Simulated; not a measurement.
Input file:

```yaml
crystal:
  lattice:
    - [3.834568806, 0.0, 0.0]
    - [-1.917284403, 3.3208339986, 0.0]
    - [0.0, 0.0, 32.0]
  atoms:
    - { symbol: Ti, position: [0.0, 0.0, 0.5] }
    - { symbol: Te, position: [0.3333333333, 0.6666666667, 0.5559970649] }
    - { symbol: Te, position: [0.3333333333, 0.6666666667, 0.4440029351] }
  periodic: [true, true, false]
basis:
  ecutwfc: 420
kpoints:
  mp_grid: { grid: [12, 12, 1] }
  band_path:
    path:
      - [0, 0, 0]
      - [0.5, 0, 0]
      - [0.333333333333, 0.333333333333, 0]
      - [0, 0, 0]
    npoints: 8
hamiltonian:
  xc: pbe
  dispersion: d3bj
scf:
  occupations: { method: gaussian, width: 0.01 }
output:
  forces: true
  stress: true
  eigenvalues: true
relax:
  adjacent_minimum: "off"
  f_tol: 0.01
  max_steps: 40
```

It can be run as
```bash
dft run input.yaml --threads 1 --pin off --backend cpu --events-out ev --progress --plain --runs-dir out  # memory cap (--max-ram) not shown
```

Method: DFT PBE+D3(BJ), scalar-relativistic, plane waves, PAW.

Abridged output (iterations and final results):

```
SCF iter   1: F=—  HF=-16462.298657 eV  |F-HF|=—  |Δ(HF+E_count)|=         —  Δρ=3.04e-3  dr2=6.57e-2  ethr=1.77e-3  ⟨swp⟩=14.6  Hψ=3362  notcnv=0
SCF iter   2: F=—  HF=-16462.310730 eV  |F-HF|=—  |Δ(HF+E_count)|=   1.21e-2  Δρ=4.98e-3  dr2=2.04e-1  ethr=1.49e-4  ⟨swp⟩=4.6  Hψ=1291  notcnv=0  defer=19
SCF iter   3: F=—  HF=-16462.297533 eV  |F-HF|=—  |Δ(HF+E_count)|=   1.32e-2  Δρ=2.15e-3  dr2=4.38e-2  ethr=1.49e-4  ⟨swp⟩=3.6  Hψ=822  notcnv=0  defer=19
SCF iter   4: F=—  HF=-16462.295650 eV  |F-HF|=—  |Δ(HF+E_count)|=   1.88e-3  Δρ=5.95e-4  dr2=2.61e-3  ethr=9.96e-5  ⟨swp⟩=2.9  Hψ=690  notcnv=0  defer=19
SCF iter   5: F=—  HF=-16462.295839 eV  |F-HF|=—  |Δ(HF+E_count)|=   1.90e-4  Δρ=1.19e-4  dr2=1.26e-4  ethr=5.93e-6  ⟨swp⟩=2.9  Hψ=778  notcnv=0  defer=19
SCF iter   6: F=—  HF=-16462.295927 eV  |F-HF|=—  |Δ(HF+E_count)|=   8.81e-5  Δρ=2.96e-5  dr2=5.74e-6  ethr=2.87e-7  ⟨swp⟩=2.2  Hψ=686  notcnv=0  defer=19
SCF iter   7: F=-16462.295926 eV  HF=-16462.295926 eV  |F-HF|=1.43e-7  |Δ(HF+E_count)|=   1.13e-6  Δρ=7.36e-6  dr2=2.52e-7  ethr=5.68e-9  ⟨swp⟩=14.5  Hψ=2845  notcnv=0
SCF iter   8: F=-16462.295926 eV  HF=-16462.295926 eV  |F-HF|=5.47e-9  |Δ(HF+E_count)|=   1.92e-8  Δρ=1.92e-6  dr2=2.15e-8  ethr=5.72e-10  ⟨swp⟩=3.6  Hψ=2104  notcnv=0
SCF iter   9: F=-16462.295926 eV  HF=-16462.295926 eV  |F-HF|=2.12e-9  |Δ(HF+E_count)|=   2.28e-9  Δρ=4.98e-7  dr2=1.19e-9  ethr=4.89e-11  ⟨swp⟩=1.9  Hψ=1578  notcnv=0
SCF 1 converged in 9 iterations: F = -16462.295926 eV  dr2 = 1.19e-9
relax step   1: F+E_penalty+E_count = -16462.29592621 eV  Δ(F+E_penalty+E_count) = +0.000e0 eV  max|allowed force component| = 3.965e-1 eV/Å  Δτ_max = 0.0000 Å  (9 SCF iters, dr2 threshold 2.50e-6 eV, accepted)
Initial density: handed on by an earlier stage of this run
Initial wavefunctions: those handed on with the density
SCF iter   1: F=—  HF=-16462.277463 eV  |F-HF|=—  |Δ(HF+E_count)|=         —  Δρ=3.97e-3  dr2=1.27e-1  ethr=2.76e-4  ⟨swp⟩=2.2  Hψ=2378  notcnv=0  defer=19
SCF iter   2: F=—  HF=-16462.315137 eV  |F-HF|=—  |Δ(HF+E_count)|=   3.77e-2  Δρ=7.33e-3  dr2=4.81e-1  ethr=2.76e-4  ⟨swp⟩=3.6  Hψ=876  notcnv=0  defer=19  recentre
SCF iter   3: F=—  HF=-16462.265818 eV  |F-HF|=—  |Δ(HF+E_count)|=   4.93e-2  Δρ=1.31e-3  dr2=7.48e-3  ethr=2.76e-4  ⟨swp⟩=3.9  Hψ=947  notcnv=0  defer=19
SCF iter   4: F=—  HF=-16462.265408 eV  |F-HF|=—  |Δ(HF+E_count)|=   4.11e-4  Δρ=5.27e-4  dr2=1.46e-3  ethr=1.70e-5  ⟨swp⟩=3.0  Hψ=935  notcnv=0  defer=19
SCF iter   5: F=—  HF=-16462.265178 eV  |F-HF|=—  |Δ(HF+E_count)|=   2.29e-4  Δρ=1.17e-4  dr2=5.40e-5  ethr=3.31e-6  ⟨swp⟩=2.9  Hψ=819  notcnv=0  defer=19
SCF iter   6: F=—  HF=-16462.265172 eV  |F-HF|=—  |Δ(HF+E_count)|=   6.59e-6  Δρ=7.42e-5  dr2=4.32e-5  ethr=2.23e-8  ⟨swp⟩=15.3  Hψ=3035  notcnv=0
SCF iter   7: F=-16462.265161 eV  HF=-16462.265168 eV  |F-HF|=6.53e-6  |Δ(HF+E_count)|=   4.11e-6  Δρ=3.02e-5  dr2=7.18e-6  ethr=2.23e-8  ⟨swp⟩=6.5  Hψ=2412  notcnv=0
SCF 2 converged in 7 iterations: F = -16462.265161 eV  dr2 = 7.18e-6
relax step   2: F+E_penalty+E_count = -16462.26516116 eV  Δ(F+E_penalty+E_count) = +3.077e-2 eV  max|allowed force component| = 7.351e-1 eV/Å  Δτ_max = 0.1065 Å  (7 SCF iters, dr2 threshold 9.82e-6 eV, rejected (line search))
SCF iter   1: F=—  HF=-16462.318057 eV  |F-HF|=—  |Δ(HF+E_count)|=         —  Δρ=2.77e-3  dr2=6.47e-2  ethr=1.25e-3  ⟨swp⟩=3.7  Hψ=1175  notcnv=0  defer=17
SCF iter   2: F=—  HF=-16462.342036 eV  |F-HF|=—  |Δ(HF+E_count)|=   2.40e-2  Δρ=6.05e-3  dr2=3.38e-1  ethr=1.47e-4  ⟨swp⟩=4.0  Hψ=1120  notcnv=0  defer=19  recentre
SCF iter   3: F=—  HF=-16462.312438 eV  |F-HF|=—  |Δ(HF+E_count)|=   2.96e-2  Δρ=9.81e-4  dr2=5.11e-3  ethr=1.47e-4  ⟨swp⟩=3.9  Hψ=870  notcnv=0  defer=19
SCF iter   4: F=—  HF=-16462.312045 eV  |F-HF|=—  |Δ(HF+E_count)|=   3.93e-4  Δρ=1.13e-4  dr2=9.17e-5  ethr=1.16e-5  ⟨swp⟩=2.9  Hψ=853  notcnv=0  defer=19
SCF iter   5: F=—  HF=-16462.312105 eV  |F-HF|=—  |Δ(HF+E_count)|=   6.08e-5  Δρ=3.76e-5  dr2=8.78e-6  ethr=2.08e-7  ⟨swp⟩=3.7  Hψ=1155  notcnv=0  defer=19
SCF iter   6: F=—  HF=-16462.312106 eV  |F-HF|=—  |Δ(HF+E_count)|=   3.51e-7  Δρ=8.09e-6  dr2=4.90e-7  ethr=2.00e-8  ⟨swp⟩=2.5  Hψ=669  notcnv=0  defer=19
SCF iter   7: F=—  HF=-16462.312106 eV  |F-HF|=—  |Δ(HF+E_count)|=   1.01e-7  Δρ=4.19e-6  dr2=1.07e-7  ethr=2.27e-10  ⟨swp⟩=16.4  Hψ=2910  notcnv=0
SCF iter   8: F=-16462.312106 eV  HF=-16462.312106 eV  |F-HF|=6.98e-9  |Δ(HF+E_count)|=   5.09e-8  Δρ=1.18e-6  dr2=7.87e-9  ethr=2.27e-10  ⟨swp⟩=5.4  Hψ=1704  notcnv=0
SCF 3 converged in 8 iterations: F = -16462.312106 eV  dr2 = 7.87e-9
relax step   3: F+E_penalty+E_count = -16462.31210597 eV  Δ(F+E_penalty+E_count) = -1.618e-2 eV  max|allowed force component| = 4.151e-2 eV/Å  Δτ_max = 0.0365 Å  (8 SCF iters, accepted)
SCF iter   1: F=—  HF=-16462.312211 eV  |F-HF|=—  |Δ(HF+E_count)|=         —  Δρ=1.59e-4  dr2=2.09e-4  ethr=5.54e-6  ⟨swp⟩=3.0  Hψ=1063  notcnv=0  defer=19
SCF iter   2: F=—  HF=-16462.312284 eV  |F-HF|=—  |Δ(HF+E_count)|=   7.25e-5  Δρ=3.26e-4  dr2=9.70e-4  ethr=4.75e-7  ⟨swp⟩=2.8  Hψ=980  notcnv=0  defer=19
SCF iter   3: F=—  HF=-16462.312195 eV  |F-HF|=—  |Δ(HF+E_count)|=   8.89e-5  Δρ=4.07e-5  dr2=9.23e-6  ethr=4.75e-7  ⟨swp⟩=2.9  Hψ=788  notcnv=0  defer=19
SCF iter   4: F=—  HF=-16462.312275 eV  |F-HF|=—  |Δ(HF+E_count)|=   7.97e-5  Δρ=6.27e-6  dr2=5.76e-7  ethr=2.10e-8  ⟨swp⟩=2.9  Hψ=714  notcnv=0  defer=19
SCF iter   5: F=-16462.312275 eV  HF=-16462.312275 eV  |F-HF|=8.13e-9  |Δ(HF+E_count)|=   9.67e-8  Δρ=2.68e-6  dr2=6.96e-8  ethr=2.45e-10  ⟨swp⟩=12.7  Hψ=2754  notcnv=0
SCF 4 converged in 5 iterations: F = -16462.312275 eV  dr2 = 6.96e-8
relax step   4: F+E_penalty+E_count = -16462.31227469 eV  Δ(F+E_penalty+E_count) = -1.687e-4 eV  max|allowed force component| = 2.435e-3 eV/Å  Δτ_max = 0.0043 Å  (5 SCF iters, dr2 threshold 1.08e-7 eV, accepted)
SCF iter   1: F=—  HF=-16462.312249 eV  |F-HF|=—  |Δ(HF+E_count)|=         —  Δρ=2.65e-6  dr2=6.83e-8  ethr=1.55e-10  ⟨swp⟩=1.0  Hψ=1482  notcnv=0
SCF iter   2: F=—  HF=-16462.312275 eV  |F-HF|=—  |Δ(HF+E_count)|=   2.61e-5  Δρ=4.03e-6  dr2=1.21e-7  ethr=1.55e-10  ⟨swp⟩=5.8  Hψ=1840  notcnv=0
SCF iter   3: F=-16462.312275 eV  HF=-16462.312275 eV  |F-HF|=4.35e-8  |Δ(HF+E_count)|=  4.58e-10  Δρ=2.55e-6  dr2=6.90e-8  ethr=1.55e-10  ⟨swp⟩=4.1  Hψ=1979  notcnv=0
SCF 5 converged in 3 iterations: F = -16462.312275 eV  dr2 = 6.90e-8
relax step   5: F+E_penalty+E_count = -16462.31227467 eV  Δ(F+E_penalty+E_count) = +1.694e-8 eV  max|allowed force component| = 2.443e-3 eV/Å  Δτ_max = 0.0000 Å  (3 SCF iters, accepted)
SCF converged after 3 iterations
Free energy (F): -16462.312275 eV
Harris-Foulkes:  -16462.312275 eV  (|F-HF|=4.35e-8)
Internal energy: -16462.312275 eV  (E = F + TS)
E sigma→0 (E₀):  -16462.312275 eV
Fermi energy:    -5.352805 eV
--- Per-component energies (eV) ---
  E_band       = -1334.509647
  E_kinetic    = 631.287435
  E_local      = -88526.563303  (includes V_loc(G=0)·N_el)
  E_nonlocal   = -611.762015
  E_hartree    = 44216.426159
  E_xc         = -345.322245
  E_vxc        = -329.178159  (∫ρ·V_xc dr)
  E_paw        = -10372.557217  (= ΣΔE_a)
  E_vpaw       = -931.182994  (= ΣTr[D̂ρ^β])
  E_aug_tail   = -0.000258  (compensation charges beyond the density's cutoff)
  E_ewald      = 38547.169033
  E_disp       = -0.989864  (pairwise vdW)
  E_smearing   =  0.000000  (= −TS)
--- Forces (eV/Å), atoms counted from 1 ---
  atom   1  Ti     0.00000000     0.00000000     0.00000000
  atom   2  Te     0.00000000     0.00000000     0.00244345
  atom   3  Te     0.00000000     0.00000000    -0.00244345
--- 2D stress c σ (N/m, compression-positive) ---
       -2.726536       0.000000       0.000000
        0.000000      -2.726536       0.000000
        0.000000       0.000000       0.000000
  P = ½ c Tr σ = -2.7265 N/m
--- Band table (eV; the first three rows and the last of 19) ---
  k-point 0: bands = ["-62.5904", "-41.3482", "-41.3482", "-41.3449", "-41.3449", "-41.3069", "-41.3069", "-41.3013", "-41.3013", "-41.2944", "-41.2826", "-38.8760", "-38.8760", "-38.7182", "-16.9092", "-15.9652", "-9.2101", "-6.3069", "-6.3069", "-6.0702", "-5.5396", "-5.5396", "-4.4301", "-2.7747", "-2.7747", "-2.6306", "-2.6306"]
  k-point 1: bands = ["-62.5902", "-41.3480", "-41.3476", "-41.3451", "-41.3444", "-41.3070", "-41.3069", "-41.3017", "-41.3013", "-41.2942", "-41.2823", "-38.8785", "-38.8765", "-38.7172", "-16.8446", "-15.9153", "-9.1374", "-6.5445", "-6.2798", "-6.1672", "-5.6435", "-5.5763", "-4.4753", "-3.0188", "-2.9155", "-2.7640", "-2.7080"]
  k-point 2: bands = ["-62.5899", "-41.3473", "-41.3461", "-41.3456", "-41.3431", "-41.3074", "-41.3071", "-41.3027", "-41.3015", "-41.2935", "-41.2816", "-38.8855", "-38.8778", "-38.7145", "-16.6589", "-15.7724", "-8.9304", "-7.1743", "-6.5136", "-6.2063", "-5.8973", "-5.7141", "-4.6396", "-3.2974", "-3.2827", "-3.0775", "-2.5582"]
  k-point 18: bands = ["-62.5881", "-41.3448", "-41.3419", "-41.3409", "-41.3405", "-41.3118", "-41.3059", "-41.3055", "-41.3031", "-41.2907", "-41.2782", "-38.9078", "-38.8948", "-38.7017", "-15.5063", "-14.8966", "-8.7297", "-8.4352", "-8.3804", "-7.7566", "-7.5787", "-5.9420", "-4.6429", "-4.0332", "-3.2675", "-3.0523", "-2.1919"]
--- Relaxed structure (5 steps of the walk, 4 accepted, 0 SCFs on fresh bases) ---
  F+E_penalty+E_count = -16462.31227467 eV   max|allowed force component| = 2.443e-3 eV/Å
  cell:  # Å, volume = 407.4869 Å³
    - [3.83456880, 0.0, 0.0]
    - [-1.91728440, 3.32083399, 0.0]
    - [0.0, 0.0, 32.0]
  atoms:
    - { symbol: Ti, position: [0.0, 0.0, 0.5] }
    - { symbol: Te, position: [0.33333333, 0.66666666, 0.55472209] }
    - { symbol: Te, position: [0.33333333, 0.66666666, 0.44527790] }
```

The relaxation met its thresholds.

The PBE+D3(BJ) relaxation behind this (3 atoms in its input) took 95 s (wall time) on one thread (processor not recorded). The program was a development build.
